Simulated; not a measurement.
Level of theory: DFT PBE, scalar-relativistic, plane waves, PAW. Settings: cutoff 420 eV, Γ-centred meshes spaced at most about 0.3 Å⁻¹, and about 0.25 Å⁻¹ or finer for metals (2π included), Gaussian smearing. No spin polarisation.

Each guess is relaxed in cell and atoms at zero pressure, on a coarse mesh first where it starts far from rest and then on a converged one. The steps can't lower the symmetry of the start, but it can rise. Energies are static (0 K, no zero-point motion).

Two unrelaxed guesses for Ti5W:

A.

```xyz
6
Lattice="1.5458 -2.1862 0.0000 1.5458 2.1862 0.0000 0.0000 0.0000 13.1169" Properties=species:S:1:pos:R:3 pbc="T T T"
Ti    0.0000    0.0000   10.9307
Ti    1.5458    0.0000    8.7446
Ti    1.5458    0.0000    4.3723
Ti    0.0000    0.0000    2.1862
Ti    1.5458    0.0000    0.0000
W     0.0000    0.0000    6.5584
```

B.

```xyz
6
Lattice="2.7811 0.0000 0.0000 -1.3905 2.4085 0.0000 0.0000 0.0000 13.2360" Properties=species:S:1:pos:R:3 pbc="T T T"
Ti    0.0000    1.6057   11.0299
Ti    0.0000    1.6057    2.2060
Ti    0.0000    1.6057    6.6180
Ti    1.3905    0.8028    4.4119
Ti    1.3905    0.8028    8.8240
W     1.3905    0.8028    0.0000
```

Question: Which guess leads to the lower structure, and by how much?

Answer: A ends lower, by 39 meV/atom. A: Cmmm at 14.8 Å³/atom → Cmmm at 17.0 Å³/atom; B: P-6m2 at 14.8 Å³/atom → P-6m2 at 17.0 Å³/atom. Counting all near atoms (those within 1.25 times the shortest distance at each site; a plus sign parts nearer from farther groups; a slash parts the counts of unlike sites), the end of A has Ti 14/8+6, W 8+6 and the end of B has Ti 12, W 12. End of A. Conventional cell: a = 3.125 Å, b = 4.654 Å, c = 13.989 Å. Around Ti on a site of symmetry mm2 lie 8 Ti at 2.80–2.88 Å, 2 Ti at 3.13 Å and 4 Ti at 3.32–3.36 Å; around Ti on a second site of symmetry mm2 lie 2 W at 2.70 Å, 6 Ti at 2.80–2.88 Å, 2 Ti at 3.13 Å, 2 W at 3.21 Å and 2 Ti at 3.36 Å; W has 4 Ti at 2.70 Å, 4 W at 2.80 Å, 2 W at 3.13 Å and 4 Ti at 3.21 Å; 1 more site not described. End of B. Conventional cell: a = 2.877 Å, c = 14.251 Å. Ti on a site of symmetry 3m is surrounded by 9 Ti at 2.86–2.88 Å and 3 W at 2.92 Å; Ti on a site of symmetry -6m2 has 12 Ti at 2.88–2.91 Å; W has 6 W at 2.88 Å and 6 Ti at 2.92 Å; 1 more site not described.

Ends held by symmetry can be saddle points. Even the lowest of the cells shown lies +0.07 eV/atom against the elements. These runs have no spin–orbit coupling, which can matter for W.

Some structure types and database cells were kept out of the candidates from the start, so a known form may be missing.
